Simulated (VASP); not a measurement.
# Si (P-4c2) in VASP: single point with PBE

Aim: the single point of Si with PBE.

Everything below comes from runs of VASP 6.6.1. Logs are shortened: lines on timing, memory, paths and dates and some standing lists are left out, and cuts for length are marked.

## Step 1: The crystal as given

It takes space group P-4c2 (No. 116, tetragonal). Conventional cell: a = 3.965 Å, b = 3.965 Å, c = 9.514 Å, α = 90.00°, β = 90.00°, γ = 90.00°. Around Si (site symmetry -4) lie 4 Si at 2.17 Å. Si (site symmetry 1) is surrounded by 4 Si at 2.17 to 2.31 Å.

The cell was built by a generator and needn't be a form met in nature.

## Step 2: Single point, PBE

File INCAR:

```
SYSTEM = Si
PREC = Accurate ; ENCUT = 520
EDIFF = 1E-7 ; ISMEAR = 0
SIGMA = 0.1 ; LREAL = .FALSE.
LASPH = .TRUE. ; NELM = 100
ALGO = Fast ; ISIF = 2
LWAVE = .FALSE. ; LCHARG = .FALSE.
GGA = PE ; NBANDS = 31
```

File KPOINTS:

```
regular mesh
0
G
  4 4 2
  0 0 0
```

File POSCAR:

```
Si
1.0
    3.9648979900      0.0000000000      0.0000000000
    0.0000000000      3.9648979900      0.0000000000
    0.0000000000      0.0000000000      9.5138290500
Si
10
Direct
    0.5000000000      0.5000000000      0.0000000000
    0.5000000000      0.5000000000      0.5000000000
    0.1422427900      0.7453324800      0.6397836100
    0.8577572100      0.2546675200      0.6397836100
    0.7453324800      0.8577572100      0.3602163900
    0.2546675200      0.1422427900      0.3602163900
    0.1422427900      0.2546675200      0.1397836100
    0.8577572100      0.7453324800      0.1397836100
    0.7453324800      0.1422427900      0.8602163900
    0.2546675200      0.8577572100      0.8602163900
```

Potentials or basis: VASP PAW PBE potentials, release 64 (Si).

On the command line:

```sh
cat potpaw_PBE.64/Si/POTCAR > POTCAR
mpirun -np 1 vasp_std > vasp.out
```

OUTCAR:

```text
SYSTEM = Si
   PREC = Accurate
   ENCUT = 520
   EDIFF = 1E-7
   ISMEAR = 0
   LREAL = .FALSE.
   LASPH = .TRUE.
   NELM = 100
   ISIF = 2
   GGA = PE

 ion  position               nearest neighbor table
   1  0.500  0.500  0.000-   7 2.17   8 2.17   9 2.17  10 2.17   7 3.03   9 3.03  10 3.03   8 3.03

   2  0.500  0.500  0.500-   3 2.17   4 2.17   5 2.17   6 2.17   3 3.03   6 3.03   5 3.03   4 3.03

   3  0.142  0.745  0.640-   2 2.17  10 2.19   4 2.25   4 2.31   2 3.03   9 3.06   6 3.12   5 3.12
[... 11 lines left out ...]
   9  0.745  0.142  0.860-   1 2.17   4 2.19  10 2.25  10 2.31   1 3.03   3 3.06   7 3.12   8 3.12

  10  0.255  0.858  0.860-   1 2.17   3 2.19   9 2.25   9 2.31   1 3.03   4 3.06   7 3.12   8 3.12

  LATTYP: Found a simple tetragonal cell.
 ALAT       =     3.9648979900
 C/A-ratio  =     2.3995142054

  Lattice vectors:

 A1 = (   3.9648979900,   0.0000000000,   0.0000000000)
 A2 = (   0.0000000000,   3.9648979900,   0.0000000000)
 A3 = (   0.0000000000,   0.0000000000,   9.5138290500)

Analysis of symmetry for initial positions (statically):
=====================================================================
 Subroutine PRICEL returns:
 Original cell was already a primitive cell.

 Routine SETGRP: Setting up the symmetry group for a
 simple tetragonal supercell.

 Subroutine GETGRP returns: Found  8 space group operations
 (whereof  4 operations were pure point group operations)
 out of a pool of 16 trial point group operations.

The static configuration has the point symmetry S_4 .
 The point group associated with its full space group is D_2d.

Analysis of symmetry for dynamics (positions and initial velocities):
=====================================================================
 Subroutine PRICEL returns:
 Original cell was already a primitive cell.

 Routine SETGRP: Setting up the symmetry group for a
 simple tetragonal supercell.

 Subroutine GETGRP returns: Found  8 space group operations
 (whereof  4 operations were pure point group operations)
 out of a pool of 16 trial point group operations.

The dynamic configuration has the point symmetry S_4 .
 The point group associated with its full space group is D_2d.

 Subroutine INISYM returns: Found  8 space group operations
 (whereof  4 operations are pure point group operations),
 and found     1 'primitive' translations

----------------------------------------------------------------------------------------

                                     Primitive cell

[... 105 lines left out ...]
   NUPDOWN=      -1.0000    fix difference up-down
   EMIN   =  10.00;   EMAX   =-10.00  energy-range for DOS
   EFERMI =   0.00;   METHOD = LEGACY
   ISMEAR =     0;   SIGMA  =   0.10  broadening in eV -4-tet -1-fermi 0-gaus
   EFERMI_NEDOS =   21; number of points for ismear=-14 and -15
   IALGO  =     68    algorithm
   IMIX   =      4    mixing-type and parameters
     AMIX     =   0.40;   BMIX     =  1.00
     AMIX_MAG =   1.60;   BMIX_MAG =  1.00
  volume/ion in A,a.u.               =      14.96       100.93
  Fermi-wavevector in a.u.,A,eV,Ry     =   1.054763  1.993214 15.136832  1.112526
  Thomas-Fermi vector in A             =   2.189936
   LORBIT       =      0    0 simple, 1 ext, 2 COOP (PROOUT), +10 PAW based schemes
   GGA     = PE    functional components
   LHFCALC =     F    Hartree Fock is set to
   AEXX    =    0.0000 exact exchange contribution
   IVDW    =     0    specifies the selected vdW correction
   LEPSILON=     F    determine dielectric tensor
   LRPA    =     F    only Hartree local field effects (RPA)
 non-spin polarized calculation
 RMM-DIIS sequential band-by-band and
 Gauss-broadening in eV      SIGMA  =   0.10
  energy-cutoff  :      520.00
  volume of cell :      149.56
 maximum number of plane-waves:      4068
 NGX is ok and might be reduce to    30
   NGX = 15   NGY = 15   NGZ = 35

 number of electron      40.0000000 magnetization

 Free energy of the ion-electron system (eV)
  ---------------------------------------------------
  ext. energy  EPLUGINS =         0.00000000
  ---------------------------------------------------
  free energy    TOTEN  =       -47.81426665 eV

  energy without entropy =      -47.80227105  energy(sigma->0) =      -47.80826885

 E-fermi :   8.8131     XC(G=0): -10.7544

 val. band max:        8.7293435436   @ k =   0.5000   0.0000   0.5000
 cond. band min:       8.8896672183   @ k =   0.2500   0.2500   0.5000
 fundamental gap:      0.1603236747
 Fermi energy:         8.8131435643

 k-point     1 :       0.0000    0.0000    0.0000
  band No.  band energies     occupation
      1      -4.9762      2.00000
      2      -3.6502      2.00000
      3      -3.2863      2.00000
      4       0.4453      2.00000
      5       0.8319      2.00000
      6       3.0780      2.00000
[... 397 lines left out ...]
     30      15.7215      0.00000
     31      16.4980      0.00000

------------------------ aborting loop because EDIFF is reached ----------------------------------------

  FORCE on cell =-STRESS in cart. coord.  units (eV):
  Direction    XX          YY          ZZ          XY          YZ          ZX
  --------------------------------------------------------------------------------------
  -------------------------------------------------------------------------------------
  Total       24.6390152     24.6390152     43.5087505      0.0000000      0.0000000      0.0000000
  in kB      263.9456741    263.9456741    466.0878839      0.0000000      0.0000000      0.0000000
  external PRESSURE =     331.3264107 kB  Pullay stress =       0.0000000 kB

 VOLUME and BASIS-vectors are now :
 -----------------------------------------------------------------------------
  energy-cutoff  :      520.00
  volume of cell :      149.56
      direct lattice vectors                 reciprocal lattice vectors
     3.964897990  0.000000000  0.000000000     0.252213298  0.000000000  0.000000000
     0.000000000  3.964897990  0.000000000     0.000000000  0.252213298  0.000000000
     0.000000000  0.000000000  9.513829050     0.000000000  0.000000000  0.105110150

 POSITION                                       TOTAL-FORCE (eV/Angst)
 -----------------------------------------------------------------------------------
      1.98245      1.98245      0.00000         0.000000      0.000000      0.000000
      1.98245      1.98245      4.75691         0.000000      0.000000      0.000000
      0.56398      2.95517      6.08679        -0.247034      0.769503     -0.131526
      3.40092      1.00973      6.08679         0.247034     -0.769503     -0.131526
      2.95517      3.40092      3.42704         0.769503      0.247034      0.131526
      1.00973      0.56398      3.42704        -0.769503     -0.247034      0.131526
      0.56398      1.00973      1.32988        -0.247034     -0.769503     -0.131526
      3.40092      2.95517      1.32988         0.247034      0.769503     -0.131526
      2.95517      0.56398      8.18395         0.769503     -0.247034      0.131526
      1.00973      3.40092      8.18395        -0.769503      0.247034      0.131526
 -----------------------------------------------------------------------------------
    total drift:                                0.000000     -0.000000     -0.000000

  FREE ENERGIE OF THE ION-ELECTRON SYSTEM (eV)
  ---------------------------------------------------
  free  energy   TOTEN  =       -47.8142666513 eV

  energy  without entropy=      -47.8022710518  energy(sigma->0) =      -47.80826885
```

Wall time 41 s (1 thread of Intel Xeon Platinum 8375C at 2.90GHz (Ice Lake), shared host); peak memory 0.23 GiB.

Results:

| Property | Result |
| --- | --- |
| Free energy | -47.8143 eV |
| Pressure | 33.1 GPa |
| Largest force | 0.819 eV/Å |
| Band gap on the k mesh | none (metal or under the smearing width) |

Forces in eV/Å, atoms in the order of the input:
```
Si   0.000  0.000  0.000
Si   0.000  0.000  0.000
Si  -0.247  0.770 -0.132
Si   0.247 -0.770 -0.132
Si   0.770  0.247  0.132
Si  -0.770 -0.247  0.132
Si  -0.247 -0.770 -0.132
Si   0.247  0.770 -0.132
Si   0.770 -0.247  0.132
Si  -0.770  0.247  0.132
```

Caveat: the k mesh is coarse (spacing up to 0.40 Å⁻¹), so the values aren't converged; the pressure on the cell as given is tens of GPa.
